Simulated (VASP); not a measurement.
Set up this calculation in VASP 6.6.1, as the native input.

| Property | Result |
| --- | --- |
| Task | single point |
| Functional | PBEsol |
| Potentials or basis | VASP PAW PBE potentials, release 64 (Si, Co) |
| Cutoff | 520 eV |
| k mesh | 8 × 8 × 1 |
| Occupations | gaussian, width 0.05 eV |
| Spin | no spin polarisation |
| Dipole correction | no |
| Further INCAR settings | LREAL = Auto; ALGO = Fast; EDIFF = 1e-06; NBANDS = 100 |

The structure of Co5Si28 (an interface model) lies in POSCAR:

```
Co5Si28
1.0
    3.8402969286      0.0000000000      0.0000000000
   -1.9201484643      3.3257946983      0.0000000000
    0.0000000000      0.0000000000     43.6554140925
Si Co
28 5
Direct
    0.3333333333      0.6666666667     -0.0050854646
    0.6666666667      0.3333333333      0.0127240736
    0.6666666667      0.3333333333      0.0666138123
    0.0000000000      0.0000000000      0.0845537127
    0.0000000000      0.0000000000      0.1384438824
    0.3333333333      0.6666666667      0.1563977709
    0.3333333333      0.6666666667      0.2102873769
    0.6666666667      0.3333333333      0.2282518538
    0.6666666667      0.3333333333      0.2821419183
    0.0000000000      0.0000000000      0.3001092654
    0.0000000000      0.0000000000      0.3539993299
    0.3333333333      0.6666666667      0.3719638068
    0.3333333333      0.6666666667      0.4258534128
    0.6666666667      0.3333333333      0.4438073013
    0.6666666667      0.3333333333      0.4976974710
    0.0000000000      0.0000000000      0.5156373714
    0.0000000000      0.0000000000      0.5695271101
    0.3333333333      0.6666666667      0.5873366483
    0.3333333333      0.6666666667      0.6414000738
    0.0000000000      0.0000000000      0.6691861646
    0.6666666667      0.3333333333      0.7066122417
    0.3333333333      0.6666666667      0.7387642540
    0.0000000000      0.0000000000      0.7747048251
    0.6666666667      0.3333333333      0.8075463586
    0.3333333333      0.6666666667      0.8434869297
    0.0000000000      0.0000000000      0.8756389420
    0.6666666667      0.3333333333      0.9130650191
    0.3333333333      0.6666666667      0.9408511099
    0.6666666667      0.3333333333      0.6550444693
    0.0000000000      0.0000000000      0.7215810866
    0.3333333333      0.6666666667      0.7911255918
    0.6666666667      0.3333333333      0.8606700971
    0.0000000000      0.0000000000      0.9272067144
```

The cell was built by a generator and needn't be a form met in nature.

The input as run:

INCAR

```
SYSTEM = Co5Si28
PREC = Accurate
ENCUT = 520
EDIFF = 1E-6
ISMEAR = 0
SIGMA = 0.05
LREAL = Auto
LASPH = .TRUE.
NELM = 100
ALGO = Fast
ISIF = 2
LWAVE = .FALSE.
LCHARG = .FALSE.
GGA = PS
NBANDS = 100
```

KPOINTS

```
regular mesh
0
G
  8 8 1
  0 0 0
```

Potentials or basis: VASP PAW PBE potentials, release 64 (Si, Co).

The run is started by

```console
$ cat potpaw_PBE.64/Si/POTCAR potpaw_PBE.64/Co/POTCAR > POTCAR
$ mpirun -np 1 vasp_std > vasp.out
```

It gave:

```json
{"Pressure": "-0.6 GPa", "Largest force": "0.019 eV/Å", "Band gap on the k mesh": "none (metal or under the smearing width)"}
```

Caveat: the PAW data sets were made with another functional, which shifts forces and pressure a little.

It took 16 min on 1 thread of Intel(R) Xeon(R) 6975P-C (Granite Rapids), with other jobs on the host, peak memory 0.84 GiB.
